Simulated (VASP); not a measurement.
# LuH3 (Fm-3m) in VASP: a series of runs

Runs on LuH3. Level: PBEsol. Tasks: single point.

Program: VASP 6.6.1. These are calculated values, not measurements. Logs are shortened: lines on timing, memory, paths and dates and some standing lists are left out, and cuts for length are marked.

## (1) Starting point

The structure is cubic, space group Fm-3m (No. 225). Conventional cell: a = 5.502 Å, b = 5.502 Å, c = 5.502 Å, α = 90.00°, β = 90.00°, γ = 90.00°. Around Lu (site symmetry m-3m) lie 8 H at 2.38 Å. H (site symmetry m-3m) has 8 H at 2.38 Å as nearest neighbours. Around H (site symmetry -43m) lie 4 Lu at 2.38 Å and 4 H at 2.38 Å.

Measurements of this composition are mostly on another form, of space group No. 165.

## (2) Single point, PBEsol

Contents of INCAR:

```
SYSTEM = LuH3
ALGO     = Fast           ! electronic algorithm
EDIFF    = 1E-6           ! SCF threshold, eV
ENCUT    = 520            ! plane-wave cutoff, eV
GGA      = PS             ! functional
ISIF     = 2              ! what is computed and relaxed
ISMEAR   = 0              ! smearing method
LASPH    = .True.         ! aspherical terms in the spheres
LCHARG   = .False.        ! write CHGCAR
LREAL    = .False.        ! projectors in reciprocal space
LWAVE    = .False.        ! write WAVECAR
NBANDS   = 22             ! bands
NELM     = 60             ! most SCF steps
PREC     = Accurate       ! precision mode
SIGMA    = 0.05           ! smearing width, eV
```

Contents of KPOINTS:

```
k-points
0
Gamma
  10 10 10
  0 0 0
```

Contents of POSCAR:

```
LuH3
1.0
    0.0000000000      2.7512391110      2.7512391110
    2.7512391110      0.0000000000      2.7512391110
    2.7512391110      2.7512391110      0.0000000000
Lu H
1 3
Direct
    0.0000000000      0.0000000000      0.0000000000
    0.5000000000      0.5000000000      0.5000000000
    0.2500000000      0.2500000000      0.2500000000
    0.7500000000      0.7500000000      0.7500000000
```

Potentials or basis: VASP PAW PBE potentials, release 64 (Lu, H).

Command:

```console
> cat potpaw_PBE.64/Lu/POTCAR potpaw_PBE.64/H/POTCAR > POTCAR
> mpirun -np 1 vasp_std > vasp.out
```

OUTCAR:

```text
SYSTEM = LuH3
   EDIFF = 1E-6
   ENCUT = 520
   GGA = PS
   ISIF = 2
   ISMEAR = 0
   LASPH = .True.
   LREAL = .False.
   NELM = 60
   PREC = Accurate

 ion  position               nearest neighbor table
   1  0.000  0.000  0.000-
   2  0.500  0.500  0.500-
   3  0.250  0.250  0.250-
   4  0.750  0.750  0.750-

  LATTYP: Found a face centered cubic cell.
 ALAT       =     5.5024782220

  Lattice vectors:

 A1 = (   0.0000000000,   2.7512391110,   2.7512391110)
 A2 = (   2.7512391110,   0.0000000000,   2.7512391110)
 A3 = (   2.7512391110,   2.7512391110,   0.0000000000)

Analysis of symmetry for initial positions (statically):
=====================================================================
 Subroutine PRICEL returns:
 Original cell was already a primitive cell.

 Routine SETGRP: Setting up the symmetry group for a
 face centered cubic supercell.

 Subroutine GETGRP returns: Found 48 space group operations
 (whereof 48 operations were pure point group operations)
 out of a pool of 48 trial point group operations.

The static configuration has the point symmetry O_h .

Analysis of symmetry for dynamics (positions and initial velocities):
=====================================================================
 Subroutine PRICEL returns:
 Original cell was already a primitive cell.

 Routine SETGRP: Setting up the symmetry group for a
 face centered cubic supercell.

 Subroutine GETGRP returns: Found 48 space group operations
 (whereof 48 operations were pure point group operations)
 out of a pool of 48 trial point group operations.

The dynamic configuration has the point symmetry O_h .

 Subroutine INISYM returns: Found 48 space group operations
 (whereof 48 operations are pure point group operations),
 and found     1 'primitive' translations

----------------------------------------------------------------------------------------

                                     Primitive cell

  volume of cell :      41.6500

  direct lattice vectors                    reciprocal lattice vectors
     0.000000000  2.751239111  2.751239111    -0.181736294  0.181736294  0.181736294
     2.751239111  0.000000000  2.751239111     0.181736294 -0.181736294  0.181736294
     2.751239111  2.751239111  0.000000000     0.181736294  0.181736294 -0.181736294

  length of vectors
     3.890839664  3.890839664  3.890839664     0.314776495  0.314776495  0.314776495

  position of ions in fractional coordinates (direct lattice)
     0.000000000  0.000000000  0.000000000
     0.500000000  0.500000000  0.500000000
     0.250000000  0.250000000  0.250000000
     0.750000000  0.750000000  0.750000000

  ion indices of the primitive-cell ions
   primitive index   ion index
                 1           1
                 2           2
                 3           3
                 4           4

----------------------------------------------------------------------------------------

 KPOINTS: k-points

Automatic generation of k-mesh.
 Grid dimensions read from file:
 generate k-points for:   10   10   10

 Generating k-lattice:

  Cartesian coordinates                     Fractional coordinates (reciprocal lattice)
    -0.018173629  0.018173629  0.018173629     0.100000000  0.000000000  0.000000000
     0.018173629 -0.018173629  0.018173629     0.000000000  0.100000000  0.000000000
     0.018173629  0.018173629 -0.018173629     0.000000000  0.000000000  0.100000000

  Length of vectors
     0.031477649  0.031477649  0.031477649

  Shift w.r.t. Gamma in fractional coordinates (k-lattice)
     0.000000000  0.000000000  0.000000000

 Subroutine IBZKPT returns following result:
 ===========================================

 Found     47 irreducible k-points:

 Following reciprocal coordinates:
            Coordinates               Weight
  0.000000  0.000000  0.000000      1.000000
  0.100000  0.000000  0.000000      8.000000
  0.200000  0.000000  0.000000      8.000000
  0.300000  0.000000  0.000000      8.000000
  0.400000  0.000000  0.000000      8.000000
  0.500000  0.000000  0.000000      4.000000
[... 16 lines left out ...]
  0.300000  0.300000  0.000000      6.000000
  0.400000  0.300000  0.000000     24.000000
 [... further k-points ...]
   k-points           NKPTS =     47   k-points in BZ     NKDIM =     47   number of bands    NBANDS=     22
   number of dos      NEDOS =    301   number of ions     NIONS =      4
   total plane-waves  NPLWV =  27000
   dimension x,y,z NGX =    30 NGY =   30 NGZ =   30
   dimension x,y,z NGXF=    60 NGYF=   60 NGZF=   60
   ions per type =               1   3
   NGX,Y,Z   is equivalent  to a cutoff of  12.82, 12.82, 12.82 a.u.
   NGXF,Y,Z  is equivalent  to a cutoff of  25.64, 25.64, 25.64 a.u.
 SYSTEM =  LuH3
   PREC   = accura    normal or accurate (medium, high low for compatibility)
   ISTART =      0    job   : 0-new  1-cont  2-samecut
   ICHARG =      2    charge: 1-file 2-atom 10-const
   ISPIN  =      1    spin polarized calculation?
   LNONCOLLINEAR =      F non collinear calculations
   LSORBIT =      F    spin-orbit coupling
   LASPH  =      T    aspherical Exc in radial PAW
   ENCUT  =  520.0 eV  38.22 Ry    6.18 a.u.   7.23  7.23  7.23*2*pi/ulx,y,z
   NELM   =     60;   NELMIN=  2; NELMDL= -5     # of ELM steps
   EDIFF  = 0.1E-05   stopping-criterion for ELM
   LREAL  =      F    real-space projection
   EDIFFG = 0.1E-04   stopping-criterion for IOM
   NSW    =      0    number of steps for IOM
   IBRION =     -1    ionic relax: 0-MD 1-quasi-New 2-CG
   NFREE  =      0    steps in history (QN), initial steepest desc. (CG)
   ISIF   =      2    stress and relaxation
   ISYM   =      2    0-nonsym 1-usesym 2-fastsym
   POTIM  = 0.5000    time-step for ionic-motion
   TEBEG  =    0.0;   TEEND  =   0.0 temperature during run
   PSTRESS=    0.0 pullay stress
   NELECT =      28.0000    total number of electrons
   NUPDOWN=      -1.0000    fix difference up-down
   EMIN   =  10.00;   EMAX   =-10.00  energy-range for DOS
   EFERMI =   0.00;   METHOD = LEGACY
   ISMEAR =     0;   SIGMA  =   0.05  broadening in eV -4-tet -1-fermi 0-gaus
   EFERMI_NEDOS =   21; number of points for ismear=-14 and -15
   IALGO  =     68    algorithm
   IMIX   =      4    mixing-type and parameters
     AMIX     =   0.40;   BMIX     =  1.00
     AMIX_MAG =   1.60;   BMIX_MAG =  1.00
  volume/ion in A,a.u.               =      10.41        70.27
  Fermi-wavevector in a.u.,A,eV,Ry     =   1.434132  2.710117 27.983579  2.056735
  Thomas-Fermi vector in A             =   2.553574
   LORBIT       =      0    0 simple, 1 ext, 2 COOP (PROOUT), +10 PAW based schemes
   GGA     = PS    functional components
   LHFCALC =     F    Hartree Fock is set to
   AEXX    =    0.0000 exact exchange contribution
   IVDW    =     0    specifies the selected vdW correction
   LEPSILON=     F    determine dielectric tensor
   LRPA    =     F    only Hartree local field effects (RPA)
 non-spin polarized calculation
 RMM-DIIS sequential band-by-band and
 Gauss-broadening in eV      SIGMA  =   0.05
  energy-cutoff  :      520.00
  volume of cell :       41.65
 maximum number of plane-waves:      1139
 NGX is ok and might be reduce to    30
   NGX = 15   NGY = 15   NGZ = 15

 number of electron      27.9999999 magnetization

 Free energy of the ion-electron system (eV)
  ---------------------------------------------------
  ext. energy  EPLUGINS =         0.00000000
  ---------------------------------------------------
  free energy    TOTEN  =       -16.16781832 eV

  energy without entropy =      -16.16704628  energy(sigma->0) =      -16.16743230

 E-fermi :   2.6997     XC(G=0): -10.4223

 val. band max:        2.6722883889   @ k =  -0.3000   0.5000   0.2000
 cond. band min:       2.7252319863   @ k =  -0.3000   0.4000   0.2000
 fundamental gap:      0.0529435975
 Fermi energy:         2.6996563440

 k-point     1 :       0.0000    0.0000    0.0000
  band No.  band energies     occupation
      1     -55.2543      2.00000
      2     -25.7896      2.00000
      3     -25.7896      2.00000
      4     -25.7896      2.00000
      5      -7.0830      2.00000
      6      -3.9900      2.00000
[... 14 lines left out ...]
     21      11.2144      0.00000
     22      11.2148      0.00000

 k-point     2 :       0.1000    0.0000    0.0000
  band No.  band energies     occupation
      1     -55.2537      2.00000
      2     -25.8050      2.00000
      3     -25.7916      2.00000
      4     -25.7916      2.00000
      5      -6.9058      2.00000
      6      -3.9856      2.00000
[... 14 lines left out ...]
     21      11.6157      0.00000
     22      11.6161      0.00000

 k-point     3 :       0.2000    0.0000    0.0000
  band No.  band energies     occupation
      1     -55.2524      2.00000
      2     -25.8449      2.00000
      3     -25.7969      2.00000
      4     -25.7969      2.00000
      5      -6.3961      2.00000
      6      -3.9735      2.00000
[... 14 lines left out ...]
     21      12.5496      0.00000
     22      12.5496      0.00000

 k-point     4 :       0.3000    0.0000    0.0000
  band No.  band energies     occupation
      1     -55.2508      2.00000
      2     -25.8936      2.00000
      3     -25.8034      2.00000
      4     -25.8034      2.00000
      5      -5.6204      2.00000
      6      -3.9583      2.00000
[... 14 lines left out ...]
     21      12.4919      0.00000
     22      12.4919      0.00000

 k-point     5 :       0.4000    0.0000    0.0000
  band No.  band energies     occupation
      1     -55.2495      2.00000
      2     -25.9325      2.00000
      3     -25.8087      2.00000
      4     -25.8087      2.00000
      5      -4.6940      2.00000
      6      -3.9496      2.00000
[... 417 lines left out ...]
 k-point    22 :      -0.2000    0.2000    0.0000
  band No.  band energies     occupation
      1     -55.2502      2.00000
      2     -25.8860      2.00000
      3     -25.8326      2.00000
      4     -25.8029      2.00000
      5      -5.3616      2.00000
      6      -3.9481      2.00000
[... 14 lines left out ...]
     21      10.4120      0.00000
     22      13.5759      0.00000

 k-point    23 :       0.3000    0.3000    0.0000
  band No.  band energies     occupation
      1     -55.2496      2.00000
      2     -25.8911      2.00000
      3     -25.8255      2.00000
      4     -25.8255      2.00000
      5      -5.1392      2.00000
      6      -3.9304      2.00000
[... 14 lines left out ...]
     21       9.5521      0.00000
     22       9.5521      0.00000

 k-point    24 :       0.4000    0.3000    0.0000
  band No.  band energies     occupation
      1     -55.2486      2.00000
      2     -25.9120      2.00000
      3     -25.8369      2.00000
      4     -25.8317      2.00000
      5      -4.4702      2.00000
      6      -3.9098      2.00000
[... 14 lines left out ...]
     21       8.8376      0.00000
     22       9.5538      0.00000

 [... further k-points ...]

------------------------ aborting loop because EDIFF is reached ----------------------------------------

  FORCE on cell =-STRESS in cart. coord.  units (eV):
  Direction    XX          YY          ZZ          XY          YZ          ZX
  --------------------------------------------------------------------------------------
  -------------------------------------------------------------------------------------
  Total       -5.1126496     -5.1126496     -5.1126496     -0.0000000     -0.0000000     -0.0000000
  in kB     -196.6715776   -196.6715776   -196.6715776     -0.0000000     -0.0000000     -0.0000000
  external PRESSURE =    -196.6715776 kB  Pullay stress =       0.0000000 kB

 VOLUME and BASIS-vectors are now :
 -----------------------------------------------------------------------------
  energy-cutoff  :      520.00
  volume of cell :       41.65
      direct lattice vectors                 reciprocal lattice vectors
     0.000000000  2.751239111  2.751239111    -0.181736294  0.181736294  0.181736294
     2.751239111  0.000000000  2.751239111     0.181736294 -0.181736294  0.181736294
     2.751239111  2.751239111  0.000000000     0.181736294  0.181736294 -0.181736294

 POSITION                                       TOTAL-FORCE (eV/Angst)
 -----------------------------------------------------------------------------------
      0.00000      0.00000      0.00000        -0.000000     -0.000000      0.000000
      2.75124      2.75124      2.75124        -0.000000     -0.000000      0.000000
      1.37562      1.37562      1.37562         0.000000     -0.000000     -0.000000
      4.12686      4.12686      4.12686        -0.000000      0.000000     -0.000000
 -----------------------------------------------------------------------------------
    total drift:                                0.000000     -0.000000      0.000000

  FREE ENERGIE OF THE ION-ELECTRON SYSTEM (eV)
  ---------------------------------------------------
  free  energy   TOTEN  =       -16.1678183237 eV

  energy  without entropy=      -16.1670462786  energy(sigma->0) =      -16.16743230
```

Run time: 43 s. Hardware: 1 thread of Intel Xeon 6975P-C (Granite Rapids), shared host; peak memory 0.2 GiB.

Results:

- Free energy: -16.1678 eV
- Pressure: -19.7 GPa
- Band gap on the k mesh: none (metal or under the smearing width)

Caveat: so large a pressure means that the cell lies far from this level's equilibrium, or that cutoff or potentials fall short; the potentials were made for another functional, which shifts forces and pressure. The run has no spin-orbit coupling, so splittings on Lu are missing.

(Continued in part 2 of 2.)
